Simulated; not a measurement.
All numbers below come from DFT PBE, scalar-relativistic, plane waves, PAW. All cells share a 420 eV cutoff and Γ-centred k meshes spaced at most about 0.3 Å⁻¹ (about 0.25 or finer for metals, 2π included). No spin polarisation.

Each guess is relaxed in cell and atoms at zero pressure, on a coarse mesh first where it starts far from rest and then on a converged one. The steps can't lower the symmetry of the start, but it can rise. Energies are static (0 K, no zero-point motion).

Two unrelaxed guesses for Ge4I:

A.

```
Ge I
1.0
     4.70026    0.00000    0.00000
    -2.35013    4.07055    0.00000
     0.00000    0.00000    4.80452
Ge I
4 1
Cartesian
  2.3501 0.0000 2.4656
  -1.1751 2.0353 2.4656
  1.1751 2.0353 2.4656
  0.0000 0.0000 3.8971
  0.0000 0.0000 0.3087
```

B.

```
Ge I
1.0
     5.56833   -2.85994    0.00000
     5.56833    2.85994    0.00000
    -2.86780    0.00000    5.13310
Ge I
4 1
Direct
  0.33716 0.92023 0.42961
  0.90559 0.32176 0.81978
  0.07977 0.66284 0.57039
  0.67824 0.09441 0.18022
  0.99960 0.00040 0.50000
```

**Question.** Which guess leads to the lower structure, and by how much?

**Answer.** B ends lower, by 219 meV/atom. A: P6mm at 18.4 Å³/atom → P6mm at 34.1 Å³/atom; B: C2 at 32.7 Å³/atom → Imm2 at 27.0 Å³/atom. Counting Ge atoms around I (those within 1.25 times the shortest such distance or 1.15 times the sum of covalent radii), the end of A has I 1 and the end of B has I 2. The end of B holds Ge–Ge bonds in all directions (shortest 2.56 Å); in the end of A the shortest Ge–Ge distance is 2.69 Å, near bonding range too. End of A. Conventional cell: a = 5.384 Å, c = 6.800 Å. Ge on a site of symmetry 2mm is surrounded by 4 Ge at 2.69 Å and 2 Ge at 2.94 Å; Ge on a site of symmetry 6mm is surrounded by 1 I at 2.69 Å and 6 Ge at 2.94 Å; I has 1 Ge at 2.69 Å. End of B. Conventional cell: a = 4.499 Å, b = 9.773 Å, c = 6.140 Å. Ge on its first site has 3 Ge at 2.56–2.58 Å and 1 I at 2.82 Å; Ge on its second site is surrounded by 4 Ge at 2.56–2.59 Å; around I lie 2 Ge at 2.82 Å.

Ends held by symmetry can be saddle points. Even the lowest of the cells shown lies +0.16 eV/atom against the elements. No dispersion correction is applied, so the spacing and binding between layers, chains or molecules are poorly described (P6mm), and this can change margins and order among such cells. Spin–orbit coupling, which can matter for I, is left out. Some types were kept out of the candidates beforehand, so the set may lack a known form.
